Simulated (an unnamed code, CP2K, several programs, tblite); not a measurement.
Energy against volume for MgSe (h-MgO type), at fixed shape and fractional coordinates, computed by several methods (PBE and r2SCAN, where shown, with plane waves in the unnamed code); the cell shown is that of r2SCAN. With free coordinates or axes held, a curve is too stiff, and on another method's shape its minimum isn't the method's own volume. The symmetry is P6_3/mmc (No. 194, hexagonal); a = 4.503 Å, c = 5.598 Å in the conventional setting, 24.58 Å³ an atom. Mg is surrounded by 5 Se at 2.60–2.80 Å; Se is surrounded by 5 Mg at 2.60–2.80 Å. Simulation only: spin-unpolarised, and no claim that this is the phase found in nature. Energies count from each curve's lowest point; fits are third-order Birch-Murnaghan.

```cif
data_structure
_symmetry_space_group_name_H-M 'P6_3/mmc'
_symmetry_Int_Tables_number 194
_cell_length_a 4.5029
_cell_length_b 4.5029
_cell_length_c 5.5984
_cell_angle_alpha 90.000
_cell_angle_beta 90.000
_cell_angle_gamma 120.000
_cell_volume 98.31
loop_
_atom_site_label
_atom_site_type_symbol
_atom_site_symmetry_multiplicity
_atom_site_Wyckoff_symbol
_atom_site_fract_x
_atom_site_fract_y
_atom_site_fract_z
_atom_site_occupancy
Mg1 Mg 2 c 0.33333 0.66667 0.25000 1
Se1 Se 2 d 0.66667 0.33333 0.25000 1
```

Task: GFN1-xTB (tblite), on the shape of the cell shown, as a cluster of 72 atoms at the zone centre, gives
```csv
V (Å³/atom),E (meV/atom)
21.627,44.47
23.102,5.46
24.576,0.00
26.051,18.43
27.526,54.04
```
This method gives a far smaller gap than DFT in a full basis, or none.
What equilibrium volume and bulk modulus follow?

Result: V₀ = 24.12 Å³ an atom and B₀ = 47 GPa.

light PBE (260 eV and a coarse mesh), on the shape of the cell shown:
```csv
V (Å³/atom),E (meV/atom)
22.610,45.24
23.593,12.17
24.576,0.00
25.560,6.21
26.543,14.61
27.526,37.54
```
The points scatter about the fit by more than 0.3 meV an atom, since at so low a cutoff the number of plane waves jumps with the volume, so no fit is quoted.

PBE/SZV (CP2K), on the shape of the cell shown:

| V (Å³/atom) | E (meV/atom) |
| --- | --- |
| 21.627 | 183.66 |
| 23.102 | 91.77 |
| 24.576 | 41.28 |
| 26.051 | 0.00 |
| 27.526 | 1.49 |

The points scatter about the fit by more than 0.3 meV an atom, so no fit is quoted.

Task: r2SCAN, on the shape of its own relaxed cell, gives
```tsv
V (Å³/atom)	E (meV/atom)
23.102	16.29
23.839	3.85
24.576	0.00
25.314	3.52
26.051	13.39
```
What equilibrium volume and bulk modulus follow?

Result: V₀ = 24.57 Å³ an atom and B₀ = 53 GPa.

PBE/DZVP (CP2K), on the shape of the cell shown:
```csv
V (Å³/atom),E (meV/atom)
21.627,159.73
23.102,74.93
24.576,32.68
26.051,0.00
27.526,12.68
```
The points scatter about the fit by more than 0.3 meV an atom, so no fit is quoted.

The runs are scalar-relativistic, without spin-orbit coupling.

Wall-clock times, where recorded: PBE single point in the unnamed code (6 runs, 4 atoms), 0.48 to 0.72 s each on 2 threads; r2SCAN single point in the unnamed code (5 runs, 4 atoms), 4.6 to 5.4 s each on 2 threads. They ran on Arm Neoverse V1. Each time covers all that its run computed. The hosts were shared, so the times are rough. The unnamed code was a development build.
